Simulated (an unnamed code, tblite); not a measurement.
## A script for CsPbF₃ (GFN1-xTB)

These are simulated results from tblite 0.8.0, not measurements. The cell was built from a prototype and was relaxed with r2SCAN in plane waves (unnamed code). It may be hypothetical. All runs are without spin polarisation.

The symmetry is Pm-3m (No. 221, cubic); conventional cell a = 4.834 Å, 22.60 Å³ an atom. Cs has 12 F at 3.42 Å; Pb has 6 F at 2.42 Å; F has 2 Pb at 2.42 Å and 4 Cs at 3.42 Å.

tblite solves periodic systems at the zone centre alone, so the script builds a cluster of 2×2×2 conventional cells (40 atoms), which folds in a coarse mesh of k points.

run.py reads:

```python
import json
from ase import Atoms
from ase.build import make_supercell
from ase.units import Bohr, GPa, Hartree
from tblite.interface import Calculator

atoms = Atoms(['Cs', 'Pb', 'F', 'F', 'F'],
              cell=[[4.83429926, 0.0, 0.0], [0.0, 4.83429926, 0.0], [0.0, 0.0, 4.83429926]],
              scaled_positions=[[0.0, 0.0, 0.0], [0.5, 0.5, 0.5], [0.5, 0.5, 0.0], [0.5, 0.0, 0.5], [0.0, 0.5, 0.5]],
              pbc=True)
cluster = make_supercell(atoms, [[2, 0, 0], [0, 2, 0], [0, 0, 2]])
calc = Calculator('GFN1-xTB', cluster.numbers, cluster.positions / Bohr, lattice=cluster.cell[:] / Bohr, periodic=cluster.pbc)
calc.set('temperature', 0.02 / Hartree)
calc.set('max-iter', 150)
res = calc.singlepoint()
levels = res.get('orbital-energies') * Hartree
nv = round(res.get('orbital-occupations').sum() / 2)
cells = len(cluster) // len(atoms)
out = {'energy_per_cell': res.get('energy') * Hartree / cells, 'homo': levels[nv - 1], 'lumo': levels[nv],
       'stress': (-res.get('virial') * Hartree / cluster.get_volume() / GPa).tolist(), 'charges': res.get('charges')[:len(atoms)].tolist(), 'electrons': 2 * nv / cells}
json.dump(out, open('results.json', 'w'))
for key, value in out.items():
    print(key, value)
```

Command: `python run.py`.

Output:

```
------------------------------------------------------------
  cycle        total energy    energy error   density error
------------------------------------------------------------
      1     -137.6155050094  -1.3749598E+02   8.3776554E-01
      2      560.3961609770   6.9801167E+02   9.8653618E-01
      3     -12.16196452305  -5.7255813E+02   5.7713738E-01
      4     -25.17799929199  -1.3016035E+01   4.6800217E-01
      5     -135.6959831638  -1.1051798E+02   3.2600256E-01
      6     -88.18511106103   4.7510872E+01   3.2684853E-01
      7     -139.7994388833  -5.1614328E+01   6.8627881E-02
      8     -140.8212416878  -1.0218028E+00   5.2034368E-02
      9      1224.570426158   1.3653917E+03   1.4640857E+00
     10      833.2480762974  -3.9132235E+02   1.1832296E+00
     11     -37.95666505957  -8.7120474E+02   4.3577542E-01
     12     -103.4968083897  -6.5540143E+01   4.0233130E-01
     13     -120.3977146742  -1.6900906E+01   2.7925783E-01
     14     -131.5167346658  -1.1119020E+01   1.2371751E-01
     15     -141.4094016939  -9.8926670E+00   5.7471118E-02
     16     -139.1701290517   2.2392726E+00   7.1021844E-02
     17     -141.7051410135  -2.5350120E+00   3.1952127E-02
     18     -141.8299210692  -1.2478006E-01   2.5040893E-02
     19     -142.1189905507  -2.8906948E-01   1.5964385E-02
     20     -140.6890482867   1.4299423E+00   4.8934631E-02
     21     -141.3194764209  -6.3042813E-01   3.8042759E-02
     22     -142.0461390671  -7.2666265E-01   1.1663407E-02
     23     -142.1230212625  -7.6882195E-02   8.0728849E-04
     24     -142.1232762261  -2.5496361E-04   2.7903285E-04
     25     -142.1224130163   8.6320987E-04   1.1066946E-03
     26     -142.1228995623  -4.8654600E-04   7.3216600E-04
     27     -142.1232214758  -3.2191352E-04   2.8243188E-04
     28     -142.1232724466  -5.0970844E-05   8.0854327E-05
     29     -142.1232739964  -1.5497422E-06   7.4417333E-05
     30     -142.1232768862  -2.8898563E-06   3.5838961E-05
     31     -142.1232777402  -8.5395484E-07   9.1534715E-06
------------------------------------------------------------

energy_per_cell -483.4214217045767
homo 59.45981680441001
lumo 64.00420235290855
stress [[-8.461201426314243, -0.002707009832698254, -0.0027070098329036274], [-0.002707009832698278, -8.461201426314277, -0.002707009832469975], [-0.0027070098329036447, -0.002707009832469965, -8.461201426314878]]
charges [0.7030913031497907, 1.142011783168831, -0.6138479400790355, -0.6138479400789612, -0.6138479400790215]
electrons 26.0
```

The cycle table is in hartree for the whole cluster, and the lines after it are in eV (the energy for one cell). The printed stress is in GPa and positive in compression, and the pressure is its mean diagonal.

GFN1-xTB gives a gap of 4.54 eV. On the same cell, plane-wave PBE (unnamed code, 6×6×6 k points and the special points) gives a gap of 2.79 eV and r2SCAN a gap of 3.19 eV; on shared hosts these took about 4.7 and 11 core-seconds on the 5-atom cell. Spin-orbit coupling, left out in all these runs, can cut or reorder the gap by tenths of an eV, up to about 1 eV with Pb or Bi. xTB was fitted to molecules, so gaps, charges and pressures of solids can be far off, and the gap also depends on the size of the cluster.

The same script was run on cells scaled at fixed shape and fractional coordinates:

```
volume (Å³/atom)  energy (meV/atom)  pressure (GPa, positive in compression)  gap (eV)
           19.88             -102.7                                    -3.06      4.99
           21.24              -62.7                                    -6.22      4.77
           22.60                0.0                                    -8.46      4.54
           23.95               78.6                                   -10.00      4.31
           25.31              167.7                                   -10.98      4.09
```

The minimum lies beyond the smallest of these volumes.

xTB was fitted mostly to molecules, and a small cluster samples few k points, so gaps, pressures and kinks along a curve can be far from a solid's.

Spin-orbit coupling is left out, which matters wherever the heavy atoms make up the band edges.
